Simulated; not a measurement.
Molecular dynamics on a 2×2×1 supercell (16 atoms) of Cd₂SO (ordering on wurtzite), relaxed with r2SCAN. Forces come from r2SCAN: constant energy and volume (NVE), velocities drawn at 450 K, steps of 2 fs. Computed, non-magnetic; the trajectory is short and the cell small, so nothing here is a converged average. The structure comes from a prototype and may be hypothetical.

```yaml
crystal:
  lattice:
    - [7.7185734454, 1.0e-10, 0.0]
    - [-3.8592867227, 6.6844806846, 0.0]
    - [0.0, 0.0, 6.3534432952]
  atoms:
    - { symbol: O, position: [0.3333333333, 0.1666666667, 0.0049300267] }
    - { symbol: S, position: [0.1666666667, 0.3333333333, 0.4914436399] }
    - { symbol: Cd, position: [0.3333333333, 0.1666666667, 0.6613578973] }
    - { symbol: Cd, position: [0.1666666667, 0.3333333333, 0.0922684362] }
    - { symbol: O, position: [0.3333333333, 0.6666666667, 0.0049300267] }
    - { symbol: S, position: [0.1666666667, 0.8333333333, 0.4914436399] }
    - { symbol: Cd, position: [0.3333333333, 0.6666666667, 0.6613578973] }
    - { symbol: Cd, position: [0.1666666667, 0.8333333333, 0.0922684362] }
    - { symbol: O, position: [0.8333333333, 0.1666666667, 0.0049300267] }
    - { symbol: S, position: [0.6666666667, 0.3333333333, 0.4914436399] }
    - { symbol: Cd, position: [0.8333333333, 0.1666666667, 0.6613578973] }
    - { symbol: Cd, position: [0.6666666667, 0.3333333333, 0.0922684362] }
    - { symbol: O, position: [0.8333333333, 0.6666666667, 0.0049300267] }
    - { symbol: S, position: [0.6666666667, 0.8333333333, 0.4914436399] }
    - { symbol: Cd, position: [0.8333333333, 0.6666666667, 0.6613578973] }
    - { symbol: Cd, position: [0.6666666667, 0.8333333333, 0.0922684362] }
kpoints:
  mp_grid: { grid: [3, 3, 2] }
hamiltonian:
  xc: r2scan
scf:
  occupations: { method: fermi_dirac, width: 0.039 }
md:
  ensemble: nve
  temperature: 450
  timestep: 2.0
  n_steps: 20
  initial_velocities: maxwell_boltzmann
  seed: 4000
```

Run as `dft run input.yaml --threads 4 --pin off --max-ram 3686MiB --backend cpu --events-out ev --progress --plain --runs-dir out`. Wall time 5.8 min on 4 threads of Arm Neoverse V2, on a shared host; peak host memory 1.8 GiB.

**Question.** How do temperature and energy develop?

**Answer.** The temperature starts at 450 K, is lowest at step 13 (175 K, 26 fs) and ends at 288 K. The atoms start on their lattice sites with kinetic energy alone, so much of it first passes into potential energy. The conserved energy stays within 0.12 meV an atom. By the last step the atoms have moved 0.10 Å in the root mean square, the drift of the whole cell taken out, 0.19 Å at most.

| step | t (fs) | T (K) | free energy F from step 0 (meV/atom) | kinetic energy (meV/atom) | largest force (eV/Å) |
| --- | --- | --- | --- | --- | --- |
| 0 | 0 | 450 | 0.0 | 54.5 | 0.04 |
| 1 | 2 | 446 | 0.5 | 54.0 | 0.22 |
| 2 | 4 | 433 | 2.1 | 52.5 | 0.42 |
| 3 | 6 | 413 | 4.5 | 50.0 | 0.60 |
| 4 | 8 | 387 | 7.7 | 46.9 | 0.76 |
| 5 | 10 | 356 | 11.4 | 43.1 | 0.90 |
| 6 | 12 | 323 | 15.4 | 39.1 | 1.02 |
| 7 | 14 | 290 | 19.5 | 35.1 | 1.13 |
| 8 | 16 | 258 | 23.4 | 31.2 | 1.22 |
| 9 | 18 | 229 | 26.9 | 27.8 | 1.29 |
| 10 | 20 | 206 | 29.7 | 24.9 | 1.34 |
| 11 | 22 | 188 | 31.8 | 22.8 | 1.36 |
| 12 | 24 | 178 | 33.1 | 21.6 | 1.37 |
| 13 | 26 | 175 | 33.4 | 21.3 | 1.35 |
| 14 | 28 | 179 | 32.9 | 21.8 | 1.31 |
| 15 | 30 | 190 | 31.6 | 23.0 | 1.25 |
| 16 | 32 | 205 | 29.7 | 24.9 | 1.17 |
| 17 | 34 | 225 | 27.4 | 27.2 | 1.11 |
| 18 | 36 | 246 | 24.8 | 29.8 | 1.04 |
| 19 | 38 | 268 | 22.1 | 32.5 | 0.96 |
| 20 | 40 | 288 | 19.7 | 34.9 | 0.86 |

Positions (Å) and forces (eV/Å) at step 20:
```
O    1.949   1.052   0.121    -0.224   0.261  -0.611
S   -0.050   2.377   3.084     0.203  -0.780   0.312
Cd   1.936   1.209   4.219    -0.566   0.131   0.209
Cd   0.056   2.240   0.558    -0.262  -0.277   0.145
O    0.006   4.421   0.049    -0.253   0.234   0.144
S   -1.973   5.668   3.189     0.130  -0.126  -0.399
Cd  -0.041   4.515   4.257    -0.354   0.112  -0.043
Cd  -1.935   5.551   0.566    -0.253  -0.211   0.290
O    5.781   1.217   0.075     0.042  -0.449  -0.293
S    3.883   2.183   3.177     0.587  -0.196  -0.394
Cd   5.926   1.005   4.233    -0.288   0.280  -0.028
Cd   3.793   2.237   0.510     0.396   0.206   0.425
O    3.763   4.507   0.002     0.322  -0.184   0.053
S    1.884   5.472   3.136     0.364   0.495  -0.074
Cd   3.892   4.412   4.146    -0.145   0.076   0.342
Cd   1.854   5.534   0.619     0.301   0.430  -0.079
```
